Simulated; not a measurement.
# ZrO (Cmmm): convergence with wavefunction cutoff

Aim: find how far wavefunction cutoff must go before the results for ZrO settle, at r2SCAN+U. This setting moves, with any that are tied to it; all else stays.

Program: an electronic-structure code. These are calculated values, not measurements. Logs are shortened: lines on timing, memory, paths and dates and some standing lists are left out, and cuts for length are marked.

## 1. Starting point

It takes space group Cmmm (No. 65, orthorhombic). Conventional cell: a = 3.653 Å, b = 5.838 Å, c = 2.620 Å, α = 90.00°, β = 90.00°, γ = 90.00°. Zr (site symmetry mmm) is surrounded by 2 O at 1.83 Å. O (site symmetry mmm) is surrounded by 2 Zr at 1.83 Å.

The cell was built by a generator and needn't be a form met in nature.

## 2. With wavefunction cutoff 200 eV

input.yaml reads:

```yaml
crystal:
  lattice:
    - [1.82663986, -2.91884927, 0.0]
    - [1.82663986, 2.91884927, 0.0]
    - [0.0, 0.0, 2.61993837]
  atoms:
    - { symbol: Zr, position: [0.0, 0.0, 0.0] }
    - { symbol: O, position: [0.5, 0.5, 0.0] }
hamiltonian:
  xc: r2scan
  pseudopotentials: { kind: paw_fr }
  hubbard: { sites: [{ species: Zr, l: d, u_eff: 1.0 }] }
magnetization:
  noncollinear: true
  spin_orbit: true
kpoints:
  mp_grid: { grid: [7, 7, 8] }
scf:
  occupations: { method: cold, width: 0.05 }
output:
  forces: true
  stress: true
  eigenvalues: true
basis:
  ecutwfc: "200 eV"
```

Potentials or basis: built-in PAW.

The run is started by

```
> dft run input.yaml --threads 2 --pin off --max-ram 5632MiB --backend cpu --events-out ev --progress --plain --runs-dir out
```

It took 6.5 s on 2 threads of Arm Neoverse V2, shared host; peak memory 0.45 GiB.

What came out:

| Item | Value |
| --- | --- |
| Free energy | -4748.7238 eV |
| Pressure | 85.2 GPa |
| Band gap on the k mesh | none (metal or under the smearing width) |

## 3. With wavefunction cutoff 250 eV

input.yaml: that of step 2 with these lines changed.

```diff
@@ -24,2 +24,2 @@
 basis:
-  ecutwfc: "200 eV"
+  ecutwfc: "250 eV"
```

Potentials or basis: built-in PAW.

The run is started by

```
> dft run input.yaml --threads 2 --pin off --max-ram 5632MiB --backend cpu --events-out ev --progress --plain --runs-dir out
```

Wall time 7.3 s (2 threads of Arm Neoverse V2, shared host); peak memory 0.46 GiB.

What came out:

```yaml
Free_energy: -4754.7767 eV
Pressure: 68.0 GPa
Band_gap_on_the_k_mesh: none (metal or under the smearing width)
```

## 4. With wavefunction cutoff 300 eV

input.yaml: that of step 3 with these lines changed.

```diff
@@ -24,2 +24,2 @@
 basis:
-  ecutwfc: "250 eV"
+  ecutwfc: "300 eV"
```

The run is started by

```
> dft run input.yaml --threads 2 --pin off --max-ram 5632MiB --backend cpu --events-out ev --progress --plain --runs-dir out
```

Wall time 9 s (2 threads of Arm Neoverse V2, shared host); peak memory 0.5 GiB.

What came out:

```yaml
Free_energy: -4756.2310 eV
Pressure: 64.1 GPa
Band_gap_on_the_k_mesh: none (metal or under the smearing width)
```

## 5. With wavefunction cutoff 350 eV

input.yaml: that of step 4 with these lines changed.

```diff
@@ -24,2 +24,2 @@
 basis:
-  ecutwfc: "300 eV"
+  ecutwfc: "350 eV"
```

The run is started by

```
> dft run input.yaml --threads 2 --pin off --max-ram 5632MiB --backend cpu --events-out ev --progress --plain --runs-dir out
```

Wall time 10 s (2 threads of Arm Neoverse V2, shared host); peak memory 0.55 GiB.

Results:

| Quantity | Value |
| --- | --- |
| Free energy | -4756.5565 eV |
| Pressure | 64.1 GPa |
| Band gap on the k mesh | none (metal or under the smearing width) |

## 6. With wavefunction cutoff 400 eV

input.yaml: that of step 5 with these lines changed.

```diff
@@ -24,2 +24,2 @@
 basis:
-  ecutwfc: "350 eV"
+  ecutwfc: "400 eV"
```

Potentials or basis: built-in PAW.

The run is started by

```
> dft run input.yaml --threads 2 --pin off --max-ram 5632MiB --backend cpu --events-out ev --progress --plain --runs-dir out
```

It took 13 s on 2 threads of Arm Neoverse V2, shared host; peak memory 0.58 GiB.

Results (log left out):

| Property | Result |
| --- | --- |
| Free energy | -4756.6270 eV |
| Pressure | 64.3 GPa |
| Band gap on the k mesh | none (metal or under the smearing width) |

## 7. With wavefunction cutoff 450 eV

input.yaml: that of step 6 with these lines changed.

```diff
@@ -24,2 +24,2 @@
 basis:
-  ecutwfc: "400 eV"
+  ecutwfc: "450 eV"
```

The run is started by

```
> dft run input.yaml --threads 2 --pin off --max-ram 5632MiB --backend cpu --events-out ev --progress --plain --runs-dir out
```

It took 14 s on 2 threads of Arm Neoverse V2, shared host; peak memory 0.59 GiB.

The run converged. Its results:

* Free energy: -4756.6407 eV
* Pressure: 64.3 GPa
* Band gap on the k mesh: none (metal or under the smearing width)

## 8. With wavefunction cutoff 500 eV

input.yaml: that of step 7 with these lines changed.

```diff
@@ -24,2 +24,2 @@
 basis:
-  ecutwfc: "450 eV"
+  ecutwfc: "500 eV"
```

The run is started by

```
> dft run input.yaml --threads 2 --pin off --max-ram 5632MiB --backend cpu --events-out ev --progress --plain --runs-dir out
```

It took 16 s on 2 threads of Arm Neoverse V2, shared host; peak memory 0.64 GiB.

Results (log left out):

```
Free energy            : -4756.6441 eV
Pressure               : 64.3 GPa
Band gap on the k mesh : none (metal or under the smearing width)
```

## 9. With wavefunction cutoff 600 eV

input.yaml: that of step 8 with these lines changed.

```diff
@@ -24,2 +24,2 @@
 basis:
-  ecutwfc: "500 eV"
+  ecutwfc: "600 eV"
```

Potentials or basis: built-in PAW.

The run is started by

```
> dft run input.yaml --threads 2 --pin off --max-ram 5632MiB --backend cpu --events-out ev --progress --plain --runs-dir out
```

Wall time 21 s (2 threads of Arm Neoverse V2, shared host); peak memory 0.74 GiB.

The run converged. Its results:

```yaml
Free_energy: -4756.6493 eV
Pressure: 64.3 GPa
Band_gap_on_the_k_mesh: none (metal or under the smearing width)
```

## 10. With wavefunction cutoff 800 eV

input.yaml: that of step 9 with these lines changed.

```diff
@@ -24,2 +24,2 @@
 basis:
-  ecutwfc: "600 eV"
+  ecutwfc: "800 eV"
```

Potentials or basis: built-in PAW.

The run is started by

```
> dft run input.yaml --threads 2 --pin off --max-ram 5632MiB --backend cpu --events-out ev --progress --plain --runs-dir out
```

Log:

```text
Warning: RAYON_NUM_THREADS=2 ignored (pool sized by the plan → 2); use --threads N
Zr: projections on atomic orbitals take those of the free atom [Ar 3d10] 4s2 4p6 4d2 5s2, of charge +0.00 (hamiltonian.pseudopotentials.projection_atoms); the dataset's partial waves leave at most 1.5e-8 of an orbital's norm unspanned inside its sphere
O: projections on atomic orbitals take those of the free atom [He] 2s2 2p4, of charge +0.00 (hamiltonian.pseudopotentials.projection_atoms); the dataset's partial waves leave at most 1.5e-11 of an orbital's norm unspanned inside its sphere
Engine: dft, aarch64-unknown-linux-gnu
Pseudopotentials: kind: paw_fr
Pseudopotential: Zr, paw_fr, valence charge 12, recommended cutoff 500 eV (meta_gga), Zr.paw#standard-fr
Pseudopotential: O, paw_fr, valence charge 6, recommended cutoff 500 eV (meta_gga), O.paw#standard-fr
Functional definition: r2SCAN
  parameter k0 = 0.174
  parameter k1 = 0.065
  parameter a1 = 4.9479
  exchange = r2scan_x(k0 = k0, k1 = k1, a1 = a1)
  correlation = r2scan_c
non-collinear run that drives no moment, with spin-orbit: no starting moment large enough to seed its density (crystal.atoms[].spin), no starting occupations that ask for one, no magnetisation constraint and no magnetic field, so the semilocal B_xc is pinned to zero
Crystal: 2 atoms, lattice volume = 27.937 Å³
Basis set: ecut = 800 eV, 1421 PW (Γ), exchange–correlation on 128×128×100 points (64 copies of the dense FFT grid, shifted against one another)
Bands: 26, of which v1, the nominal top of the filled ones, is band 18 counted from 1 (17 counted from 0)
Symmetry: 8 space group operations + 8 with time reversal
Magnetic group: BNS 65.482 (UNI 580), of the structure as read, at distance tolerance 3.0e-5 Å
k-points: 80 of 392
Projection manifold: j_resolved (fully-relativistic pseudo-atomic orbitals)
Non-local potential: Zr, projectors of the file, l = 0: 3, l = 1: 4, l = 2: 4, l = 3: 4
Non-local potential: O, projectors of the file, l = 0: 2, l = 1: 4, l = 2: 2
PAW form: soft (Blöchl's): semilocal exchange-correlation on the pseudo side does not see the compensation charge
PAW frozen core: Zr, regenerated for the run's functional (the file was generated under x = pbe(κ = 0.804, μ = 0.2195149727645171), c = pbe(β = 0.06672455060314922))
PAW frozen core: O, regenerated for the run's functional (the file was generated under x = pbe(κ = 0.804, μ = 0.2195149727645171), c = pbe(β = 0.06672455060314922))
PAW one-centre angular grid: Zr, 590 points (default); XC on 224 Gauss nodes
PAW one-centre angular grid: O, 302 points (default); XC on 160 Gauss nodes
Initial density: superposition of atomic densities (chi_scale 0.1, normalization cell, long waves kept (reshape's long-wave potential 0.00 eV rms))
Initial wavefunctions: pseudopotential atomic-orbital guess
Functional: x = r2scan, c = r2scan; τ floored in thin density (d = 2e-4 eV/Å³)
SCF iter   1: F=—  HF=-4756.787969 eV  |F-HF|=—  |Δ(HF+E_count)|=         —  Δρ=7.97e-2  dr2=1.87e0  dr2_τ=5.76e-2  dr2_m=0.00e0 (ungated)  ethr=3.10e-3  |M|=0.00e0 ∫|m|=0.00e0 μB  |m|>n=0.0e0 m-floor=0.0e0 τ_xc=0.0e0  β_m=0.30  ⟨swp⟩=7.2  Hψ=11366  notcnv=0  defer=4
preconditioner: auto → none  [metal: Δε(μ)=0.023 eV  Ē_g=10.781 eV  σ=0.050 eV  W_gap=0.25  n_scr=8 (ndim 8)  ℏωp=22.2 eV  f_vac=0.000  D(μ)=1.13/eV (n_scr^D=8)  sad-step TF]
SCF iter   2: F=—  HF=-4756.697128 eV  |F-HF|=—  |Δ(HF+E_count)|=   9.08e-2  S|Δr|=    0.00e0  Δρ=5.77e-2  dr2=1.00e0  dr2_τ=4.52e-3  dr2_m=0.00e0 (ungated)  ethr=3.10e-3  |M|=0.00e0 ∫|m|=0.00e0 μB  |m|>n=0.0e0 m-floor=0.0e0 τ_xc=0.0e0  β_m=0.65  ⟨swp⟩=2.0  Hψ=3088  notcnv=0  defer=234
SCF iter   3: F=—  HF=-4756.762465 eV  |F-HF|=—  |Δ(HF+E_count)|=   6.53e-2  S|Δr|=    0.00e0  Δρ=4.32e-2  dr2=4.83e-1  dr2_τ=1.50e-2  dr2_m=0.00e0 (ungated)  ethr=3.10e-3  |M|=0.00e0 ∫|m|=0.00e0 μB  |m|>n=0.0e0 m-floor=0.0e0 τ_xc=0.0e0  β_m=0.52  ⟨swp⟩=2.6  Hψ=3612  notcnv=0  defer=236
SCF iter   4: F=—  HF=-4756.647921 eV  |F-HF|=—  |Δ(HF+E_count)|=   1.15e-1  S|Δr|=    0.00e0  Δρ=6.60e-3  dr2=8.54e-3  dr2_τ=1.56e-4  dr2_m=0.00e0 (ungated)  ethr=2.68e-3  |M|=0.00e0 ∫|m|=0.00e0 μB  |m|>n=0.0e0 m-floor=0.0e0 τ_xc=0.0e0  β_m=0.70  ⟨swp⟩=2.2  Hψ=3550  notcnv=0  defer=234
SCF iter   5: F=—  HF=-4756.653594 eV  |F-HF|=—  |Δ(HF+E_count)|=   5.67e-3  S|Δr|=    0.00e0  Δρ=3.67e-3  dr2=3.62e-3  dr2_τ=1.16e-4  dr2_m=0.00e0 (ungated)  ethr=4.74e-5  |M|=0.00e0 ∫|m|=0.00e0 μB  |m|>n=0.0e0 m-floor=0.0e0 τ_xc=0.0e0  β_m=0.66  ⟨swp⟩=2.3  Hψ=3392  notcnv=0  defer=236
SCF iter   6: F=—  HF=-4756.652986 eV  |F-HF|=—  |Δ(HF+E_count)|=   6.09e-4  S|Δr|=    0.00e0  Δρ=1.24e-3  dr2=4.26e-4  dr2_τ=6.75e-6  dr2_m=0.00e0 (ungated)  ethr=2.01e-5  |M|=0.00e0 ∫|m|=0.00e0 μB  |m|>n=0.0e0 m-floor=0.0e0 τ_xc=0.0e0  β_m=0.83  ⟨swp⟩=2.4  Hψ=2520  notcnv=0  defer=236
SCF iter   7: F=—  HF=-4756.652965 eV  |F-HF|=—  |Δ(HF+E_count)|=   2.04e-5  S|Δr|=    0.00e0  Δρ=2.08e-4  dr2=1.06e-5  dr2_τ=1.19e-7  dr2_m=0.00e0 (ungated)  ethr=2.37e-6  |M|=0.00e0 ∫|m|=0.00e0 μB  |m|>n=0.0e0 m-floor=0.0e0 τ_xc=0.0e0  β_m=0.86  ⟨swp⟩=2.0  Hψ=2656  notcnv=0  defer=236
SCF iter   8: F=—  HF=-4756.652970 eV  |F-HF|=—  |Δ(HF+E_count)|=   4.62e-6  S|Δr|=    0.00e0  Δρ=4.27e-5  dr2=5.60e-7  dr2_τ=1.13e-8  dr2_m=0.00e0 (ungated)  ethr=5.90e-8  |M|=0.00e0 ∫|m|=0.00e0 μB  |m|>n=0.0e0 m-floor=0.0e0 τ_xc=0.0e0  β_m=0.93  ⟨swp⟩=2.5  Hψ=3455  notcnv=0  defer=234
SCF iter   9: F=-4756.652970 eV  HF=-4756.652970 eV  |F-HF|=1.03e-9  |Δ(HF+E_count)|=   1.44e-7  S|Δr|=    0.00e0  Δρ=7.78e-6  dr2=9.49e-9  dr2_τ=4.15e-10  dr2_m=0.00e0 (ungated)  ethr=5.56e-10  |M|=0.00e0 ∫|m|=0.00e0 μB  |m|>n=0.0e0 m-floor=0.0e0 τ_xc=0.0e0  ⟨swp⟩=9.8  Hψ=10466  notcnv=0
SCF 1 converged in 9 iterations: F = -4756.652970 eV  dr2 = 9.49e-9
SCF converged after 9 iterations
Stability not checked: this state was not tested for a lower state beside it, because cold or Methfessel-Paxton smearing, or corrected tetrahedra, fill the levels in a way that the test cannot read (fill_not_monotonic; see scf.lower_state_search)
Magnetization: |M| = 0.0000 μB,  M = (+0.0000, +0.0000, +0.0000) μB
Absolute magnetization: 0.0000 μB (∫|m|)
  site 0: m = (+0.0000, +0.0000, +0.0000) μB, |m| = 0.0000 μB  (R = 0.75 Å)
  site 1: m = (+0.0000, +0.0000, +0.0000) μB, |m| = 0.0000 μB  (R = 0.75 Å)
Free energy (F): -4756.652970 eV
Harris-Foulkes:  -4756.652970 eV  (|F-HF|=1.03e-9)
Internal energy: -4756.652332 eV  (E = F + TS)
E sigma→0 (E₀):  -4756.652758 eV
Entropy (-TS):   -0.000638 eV (-0.319 meV/atom)
Fermi energy:    14.517267 eV
Step filling:    the computed levels leave a gap of 0.0000 eV = 0.0 smearing widths at the electron count; against every level under it full and every level over it empty, smearing changes F+E_penalty+E_count by -0.323 meV and its σ→0 estimate by -0.110 meV
--- Per-component energies (eV) ---
  E_band       = -88.331262
  E_kinetic    = 527.140838
  E_local      = -1014.427163  (includes V_loc(G=0)·N_el)
  E_nonlocal   = 128.064402
  E_hartree    = 346.499289
  E_xc         = -233.023672
  E_vxc        = -322.715495  (∫ρ·V_xc dr)
  E_hubbard    = 0.973947  (on-site DFT+U / exact-exchange correction)
  E_vhub       = 0.487457  (the Hubbard potential's part of the band-sum identity)
  E_paw        = -3127.384264  (= ΣΔE_a)
  E_vpaw       = -119.544590  (= ΣTr[D̂ρ^β])
  E_aug_tail   = 0.000168  (compensation charges beyond the density's cutoff)
  E_vtau       = 19.666195  (kinetic-family band-sum trace: ∫τ·v_τ [+ j·A + Jᵃ·Aᵃ] dr)
  E_ewald      = -1384.298883
  E_core_change = -0.196994  (= ΣΔE_core)
  E_smearing   = -0.000638  (= −TS)
  E_closure    = -0.000000  (closes the sum)
  Σ components = -4756.652970   (vs F -4756.652970, Δ=0.00e0)
--- Hubbard shell moments (per corrected site; Tr N, ν in electrons; μ in μ_B) ---
  shell 0: Tr N=2.9209  μ_S=(+0.0000, -0.0000, -0.0000)  μ_L=(+0.0000, +0.0000, +0.0000)  μ=(+0.0000, +0.0000, -0.0000)  ν=0.0103 along (+1.000, +0.000, +0.000)
--- Forces (eV/Å), atoms counted from 1 ---
  atom   1  Zr     0.00000000    -0.00000000     0.00000000
  atom   2  O      0.00000000     0.00000000     0.00000000
  max |Σ_I F_I| component: 2.75e-26 eV/Å
--- Stress (GPa, compression-positive) ---
      146.016807       0.000000      -0.000000
        0.000000      -0.543539       0.000000
       -0.000000       0.000000      47.463771
  P = ⅓ Tr σ = 64.3123 GPa (643.123 kbar)
--- Band table (eV; the first three rows and the last of 80) ---
  k-point 0: bands = ["-36.2671", "-36.2671", "-14.8817", "-14.8817", "-13.3052", "-13.3052", "-11.8802", "-11.8802", "-7.4028", "-7.4028", "9.0886", "9.0886", "10.6010", "10.6010", "11.2936", "11.2936", "11.9373", "11.9373", "13.1165", "13.1165", "14.1207", "14.1207", "20.1205", "20.1205", "20.3055", "20.3055"]
  k-point 1: bands = ["-36.2050", "-36.2050", "-14.8751", "-14.8751", "-13.2770", "-13.2770", "-12.2799", "-12.2799", "-7.3107", "-7.3107", "9.1752", "9.1752", "10.1841", "10.1841", "11.9609", "11.9609", "12.0263", "12.0263", "13.7328", "13.7328", "14.3221", "14.3221", "18.7920", "18.7920", "18.8891", "18.8891"]
  k-point 2: bands = ["-36.0493", "-36.0493", "-14.9353", "-14.9353", "-13.3999", "-13.3999", "-12.8873", "-12.8873", "-7.0791", "-7.0791", "9.1365", "9.1365", "9.3940", "9.3940", "12.0408", "12.0408", "13.3167", "13.3167", "14.8600", "14.8600", "16.0418", "16.0418", "16.6182", "16.6182", "16.7010", "16.7010"]
  k-point 79: bands = ["-35.7777", "-35.7777", "-15.4310", "-15.4310", "-13.9504", "-13.9504", "-13.1608", "-13.1608", "-6.7194", "-6.7194", "8.1203", "8.1203", "9.1497", "9.1497", "11.2023", "11.2023", "12.1443", "12.1443", "13.6899", "13.6899", "18.6600", "18.6600", "19.9661", "19.9661", "24.5193", "24.5194"]
Occupation matrices written to <dir>
```

Run time: 32 s. Hardware: 2 threads of Arm Neoverse V2, shared host; peak memory 0.88 GiB.

Results:

- Free energy: -4756.6530 eV
- Pressure: 64.3 GPa
- Band gap on the k mesh: none (metal or under the smearing width)

## 11. Summary

| wavefunction cutoff | energy less the tightest run, at zero smearing (meV/atom) | pressure (GPa) | SCF cycles | CPU time (s) | peak memory (GiB) |
| --- | --- | --- | --- | --- | --- |
| 200 eV | 3964.50 | 85.21 | 8 | 12 | 0.45 |
| 250 eV | 938.16 | 67.99 | 9 | 14 | 0.46 |
| 300 eV | 210.99 | 64.06 | 9 | 17 | 0.5 |
| 350 eV | 48.23 | 64.07 | 9 | 19 | 0.55 |
| 400 eV | 12.99 | 64.31 | 9 | 26 | 0.58 |
| 450 eV | 6.11 | 64.35 | 9 | 28 | 0.59 |
| 500 eV | 4.45 | 64.33 | 9 | 31 | 0.64 |
| 600 eV | 1.84 | 64.31 | 9 | 42 | 0.74 |
| 800 eV | 0.00 | 64.31 | 9 | 63 | 0.88 |

Against the tightest run, the pressure stays within 0.1 GPa from 400 eV on. Not settled before the last step: the energy (to 1 meV/atom). The tightest run that finished is the yardstick and may itself not be fully converged.

Caveats: the pressure on the cell as given is tens of GPa; U without spin polarisation on a metal has little footing; the PAW data sets come from PBE, with cores solved anew for the run's functional, which leaves a small shift of forces and pressure.
